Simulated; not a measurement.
Method: DFT PBE, scalar-relativistic, plane waves, PAW. Cutoff 420 eV, Γ-centred meshes of about 0.25 Å⁻¹ or finer for metals and 0.3 Å⁻¹ for insulators (2π included), Gaussian smearing. No spin polarisation.

All energies are static (0 K, no zero-point motion).

Two forms of B3C4 were relaxed alike.

1.

```
B C
1.0
     7.02870    0.00000    0.00000
    -3.51435    6.08703    0.00000
     0.00000    0.00000    4.85048
B C
6 8
Direct
  0.89455 0.36370 0.00000
  0.10545 0.63630 0.00000
  0.53085 0.89455 0.00000
  0.46915 0.10545 0.00000
  0.36370 0.46915 0.00000
  0.63630 0.53085 0.00000
  0.77794 0.95199 0.00000
  0.82595 0.77794 0.00000
  0.17405 0.22206 0.00000
  0.95199 0.17405 0.00000
  0.22206 0.04801 0.00000
  0.04801 0.82595 0.00000
  0.33333 0.66667 0.00000
  0.66667 0.33333 0.00000
```

2.

```
B C
1.0
     2.61922    1.51221    6.16558
    -2.61922    1.51221    6.16558
     0.00000   -3.02441    6.16558
B C
6 8
Cartesian
  -1.5192 0.8771 3.9706
  0.0000 -1.7542 3.9706
  1.5192 0.8771 3.9706
  1.5192 -0.8771 14.5262
  0.0000 1.7542 14.5262
  -1.5192 -0.8771 14.5262
  0.0000 0.0000 7.9113
  0.0000 0.0000 10.5855
  1.2346 -0.7128 10.5448
  -1.2346 0.7128 7.9519
  0.0000 -1.4255 7.9519
  1.2346 0.7128 7.9519
  0.0000 1.4255 10.5448
  -1.2346 -0.7128 10.5448
```

Task: Which form is favoured at zero pressure, and by what margin per atom?

Result: Cell 1 is lower, by 125 meV/atom. Cell 1 has space group P6/m (No. 175), 14.8 Å³/atom and no gap on its mesh; cell 2 has space group R-3m (No. 166), 10.5 Å³/atom and no gap. Cell 1 and cell 2 both hold B–B pairs and C–C units of three or more atoms. Even the lower one lies +0.50 eV/atom against the reference forms of the elements (uncorrected), so neither is stable at this level. In cell 1, B has 2 C at 1.51–1.57 Å and 1 B at 1.74 Å; around C on a site of symmetry m lie 2 C at 1.42 Å and 1 B at 1.57 Å; C on a site of symmetry -6 is surrounded by 3 B at 1.51 Å. In cell 2, around B lie 2 C at 1.52 Å and 1 B at 1.84 Å; around C on a site of symmetry 3m lie 3 C at 1.43 Å; around C on a site of symmetry m lie 1 C at 1.43 Å and 2 B at 1.52 Å. Both come from trial cells of a structure search, whose lowest cell (R-3m, 8.1 Å³/atom) lies 193 meV/atom below the lower of the two.

Weakly bound directions are ill-defined at this level, which has no dispersion term (P6/m, R-3m), and this can change margins and order among such cells. Trial moments fell under 0.15 μB along the way in P6/m and R-3m; another start might hold them. Cells relaxed within their symmetry can be saddle points. Some candidate types were left out of the draw beforehand, so a known form may be missing.

The preference for cell 1 by 125 meV/atom is a choice between two low-coordinate networks, not evidence of a ground state. Its coordinates describe flat sheets in which six-membered carbon rings are joined through B–B pairs and boron-bound carbon. There the empty boron p orbitals can overlap with the carbon π system. Cell 2 instead has branched four-carbon units, with boron pulled out of the carbon plane towards long, probably weak B–B contacts that tie the sheets into double layers. Poorer π overlap and strained boron may therefore explain its higher energy, though the missing interlayer attraction could also contribute to the margin.

Both networks deny boron the multicentre cage bonding that stabilises elemental boron and the known boron carbides, which probably accounts for much of their positive energy against the elements. The lowest cell of the search is both denser and lower in energy, so compression would be unlikely to make cell 1 the preferred form.

Wall times with 14 atoms in the input, where recorded: PBE single point (4 runs), 19 to 45 s each; PBE cell relaxation (3 runs), 42 s to 1.7 min each. They ran on one thread of Intel Xeon at 2.7 GHz. Launch command: `dft run input.yaml --threads 1 --pin off --max-ram 2560MiB --backend cpu --events-out ev --progress --plain --runs-dir out`. This isn't a like-for-like benchmark. The hosts were shared with other jobs. The program was a development build.
